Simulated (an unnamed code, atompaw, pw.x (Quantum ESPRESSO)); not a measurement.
**What a changed setting does to a pw.x run (bcc S)**

Potential: PAW, atompaw 4.2.0.5, PBE; core [Ne], reference 3s2 3p4; waves: 3s (bound): rc 1.35 bohr; 3s channel at 1.25 Ry: rc 1.20 bohr; 3p (bound): rc 1.35 bohr; 3p channel at -0.15 Ry: rc 1.35 bohr; 3d channel at 0.05 Ry: rc 1.35 bohr; local part: bessel scheme, radius 0.95 bohr; core correction: smooth core density matched at 0.75 bohr; augmentation: sinc compensation charge, radius 1.00 bohr; PAW radius 1.35 bohr; waves and projectors: custom polynom vanderbiltortho.

The reference run (k-mesh 15³, cutoffs 55/550 Ry, Fermi–Dirac 0.01 Ry, mixing_beta 0.4, conv_thr 1e-9, no spin) gives 0.97 GPa at 15.679 Å³/atom, where all-electron LAPW gives 0.88 GPa. This run, with its own iteration cap, changes nbnd to 1, a wrong or extreme entry chosen on purpose.

```
&control
  calculation='scf', prefix='x', pseudo_dir='./', outdir='./tmp', tstress=.true., disk_io='none'
/
&system
  ibrav=0, nat=1, ntyp=1, ecutwfc=55, ecutrho=550, nbnd=1,
  occupations='smearing', smearing='fd', degauss=0.01
/
&electrons
  conv_thr=1e-09, mixing_beta=0.4, electron_maxstep=70
/
ATOMIC_SPECIES
S 1.0 S.UPF
CELL_PARAMETERS angstrom
  -1.57671351 1.57671351 1.57671351
  1.57671351 -1.57671351 1.57671351
  1.57671351 1.57671351 -1.57671351
ATOMIC_POSITIONS crystal
S 0.0000 0.0000 0.0000
K_POINTS automatic
15 15 15 0 0 0
```

```bash
pw.x < S.scf.in > S.scf.out
```

Problem. How does the run end?

Solution. It stops with "setup: too few bands". There must be at least as many bands as half the electrons, and more with smearing.

```
Error in routine setup (1):
     too few bands
```

The run took about 0.6 s on one core of a shared host (Intel(R) Xeon(R) Platinum 8488C, 192 threads, 744 GiB, load 34).

Quantum ESPRESSO was version 7.5.
